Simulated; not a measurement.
Input

```yaml
crystal:
  lattice:
    - [-1.9571968573, 1.9571968573, 1.9571968573]
    - [1.9571968573, -1.9571968573, 1.9571968573]
    - [1.9571968573, 1.9571968573, -1.9571968573]
  atoms:
    - { symbol: "Y", position: [0.0, 0.0, 0.0] }
hamiltonian:
  xc: lda
  pseudopotentials:
    kind: paw_fr
    paw:
      "Y": "pseudopotentials/Y.paw"
basis:
  ecutwfc: 420
  fft_grid_basis: typed
kpoints:
  mp_grid: { grid: [11, 11, 11], shift: [0, 0, 0] }
magnetization:
  noncollinear: true
  spin_orbit: true
scf:
  occupations: { method: fermi_dirac, width: 0.1 }
```

Output

```
Warning: the record states the generating functional pbe (its physics header spells it `PBE`), which answers neither for hamiltonian.xc's functional nor for the lda family's — results may be inconsistent (PPs are generated against a specific XC)
Engine: dft, x86_64-unknown-linux-gnu
Pseudopotentials: kind: paw_fr
Pseudopotential: Y, paw_fr, valence charge 11, recommended cutoff 420 eV (normal) 
Functional definition: SPW92
  exchange = slater_x
  correlation = pw_c
non-collinear run that drives no moment, with spin-orbit: no starting moment large enough to seed its density (crystal.atoms[].spin), no starting occupations that ask for one, no magnetisation constraint and no magnetic field, so the semilocal B_xc is pinned to zero
Crystal: 1 atoms, lattice volume = 29.989 Å³
Basis set: ecut = 420 eV, 603 PW (Γ)
Bands: 20, of which v1, the nominal top of the filled ones, is band 11 counted from 1 (10 counted from 0)
Symmetry: 48 space group operations + 48 with time reversal
Magnetic group: BNS 229.141 (UNI 1643), of the structure as read, at distance tolerance 3.1e-5 Å
k-points: 56 of 1331
Projection manifold: j_resolved (fully-relativistic pseudo-atomic orbitals)
Non-local potential: Y, projectors of the file, l = 0: 3, l = 1: 4, l = 2: 4, l = 3: 2
PAW form: soft (Blöchl's): semilocal exchange-correlation on the pseudo side does not see the compensation charge
PAW frozen core: Y, regenerated for the run's functional, and the local potential with it (the file was generated under x = pbe(κ = 0.804, μ = 0.2195149727645171), c = pbe(β = 0.06672455060314922))
PAW one-centre angular grid: Y, 590 points (default); XC on 64 Gauss nodes
Initial density: superposition of atomic densities (chi_scale 0.1, normalization cell)
Initial wavefunctions: pseudopotential atomic-orbital guess
Functional: x = slater, c = lda
SCF iter   1: F=—  HF=-3746.191950 eV  |F-HF|=—  |Δ(HF+E_count)|=         —  Δρ=1.26e-2  dr2=7.21e-2  dr2_m=0.00e0 (ungated)  ethr=3.10e-3  |M|=0.00e0 ∫|m|=0.00e0 μB  |m|>n=0.0e0 m-floor=0.0e0 τ_xc=0.0e0  β_m=0.30  ⟨swp⟩=7.7  Hψ=3247  notcnv=0  defer=12
spin=Noncollinear: Kerker preconditioning applied to the charge; magnetization (m_x, m_y, m_z) channels mix plain (no charge-response kernel on spin).
SCF iter   2: F=—  HF=-3746.181173 eV  |F-HF|=—  |Δ(HF+E_count)|=   1.08e-2  Δρ=1.01e-2  dr2=4.68e-2  dr2_m=0.00e0 (ungated)  ethr=6.56e-4  |M|=0.00e0 ∫|m|=0.00e0 μB  |m|>n=0.0e0 m-floor=0.0e0 τ_xc=0.0e0  β_m=0.54  ⟨swp⟩=1.0  Hψ=784  notcnv=0  defer=30
SCF iter   3: F=—  HF=-3746.165057 eV  |F-HF|=—  |Δ(HF+E_count)|=   1.61e-2  Δρ=1.61e-3  dr2=7.30e-4  dr2_m=0.00e0 (ungated)  ethr=4.26e-4  |M|=0.00e0 ∫|m|=0.00e0 μB  |m|>n=0.0e0 m-floor=0.0e0 τ_xc=0.0e0  β_m=0.77  ⟨swp⟩=3.0  Hψ=1002  notcnv=0  defer=30
SCF iter   4: F=—  HF=-3746.165037 eV  |F-HF|=—  |Δ(HF+E_count)|=   1.98e-5  Δρ=5.87e-4  dr2=1.48e-4  dr2_m=0.00e0 (ungated)  ethr=6.64e-6  |M|=0.00e0 ∫|m|=0.00e0 μB  |m|>n=0.0e0 m-floor=0.0e0 τ_xc=0.0e0  β_m=0.85  ⟨swp⟩=1.0  Hψ=519  notcnv=0  defer=30
SCF iter   5: F=—  HF=-3746.165003 eV  |F-HF|=—  |Δ(HF+E_count)|=   3.38e-5  Δρ=5.26e-5  dr2=4.20e-7  dr2_m=0.00e0 (ungated)  ethr=1.34e-6  |M|=0.00e0 ∫|m|=0.00e0 μB  |m|>n=0.0e0 m-floor=0.0e0 τ_xc=0.0e0  β_m=0.93  ⟨swp⟩=2.4  Hψ=769  notcnv=0  defer=30
SCF iter   6: F=—  HF=-3746.165003 eV  |F-HF|=—  |Δ(HF+E_count)|=   9.47e-8  Δρ=8.06e-6  dr2=1.11e-8  dr2_m=0.00e0 (ungated)  ethr=9.09e-10  |M|=0.00e0 ∫|m|=0.00e0 μB  |m|>n=0.0e0 m-floor=0.0e0 τ_xc=0.0e0  β_m=0.96  ⟨swp⟩=2.0  Hψ=1102  notcnv=0
SCF iter   7: F=-3746.165003 eV  HF=-3746.165003 eV  |F-HF|=1.87e-10  |Δ(HF+E_count)|=   2.76e-9  Δρ=1.21e-6  dr2=4.44e-10  dr2_m=0.00e0 (ungated)  ethr=1.01e-10  |M|=0.00e0 ∫|m|=0.00e0 μB  |m|>n=0.0e0 m-floor=0.0e0 τ_xc=0.0e0  ⟨swp⟩=1.0  Hψ=1672  notcnv=0
SCF 1 converged in 7 iterations: F = -3746.165003 eV  dr2 = 4.44e-10
SCF converged after 7 iterations
Magnetization: |M| = 0.0000 μB,  M = (+0.0000, +0.0000, +0.0000) μB
Absolute magnetization: 0.0000 μB (∫|m|)
  site 0: m = (+0.0000, +0.0000, +0.0000) μB, |m| = 0.0000 μB  (R = 1.40 Å)
Free energy (F): -3746.165003 eV
Harris-Foulkes:  -3746.165003 eV  (|F-HF|=1.87e-10)
Internal energy: -3746.089272 eV  (E = F + TS)
E sigma→0 (E₀):  -3746.127138 eV
Entropy (-TS):   -0.075731 eV (-75.731 meV/atom)
Fermi energy:    10.267916 eV
--- Per-component energies (eV) ---
  E_band       = -110.732701
  E_kinetic    = 306.453963
  E_local      = -584.644486  (includes V_loc(G=0)·N_el)
  E_nonlocal   = 54.264197
  E_hartree    = 184.243546
  E_xc         = -171.710273
  E_vxc        = -198.545864  (∫ρ·V_xc dr)
  E_paw        = -2725.087388  (= ΣΔE_a)
  E_vpaw       = -56.747120  (= ΣTr[D̂ρ^β])
  E_aug_tail   = 0.000001  (compensation charges beyond the density's cutoff)
  E_ewald      = -809.939509
  E_core_change = 0.330677  (= ΣΔE_core)
  E_smearing   = -0.075731  (= −TS)
  E_closure    = 0.000000  (closes the sum)
  Σ components = -3746.165003   (vs F -3746.165003, Δ=0.00e0)
```

Run time: the run behind this took 1.1 s (wall time) on 2 threads of Intel Xeon 6975P-C (Granite Rapids). The host was shared, and the program was a development build.
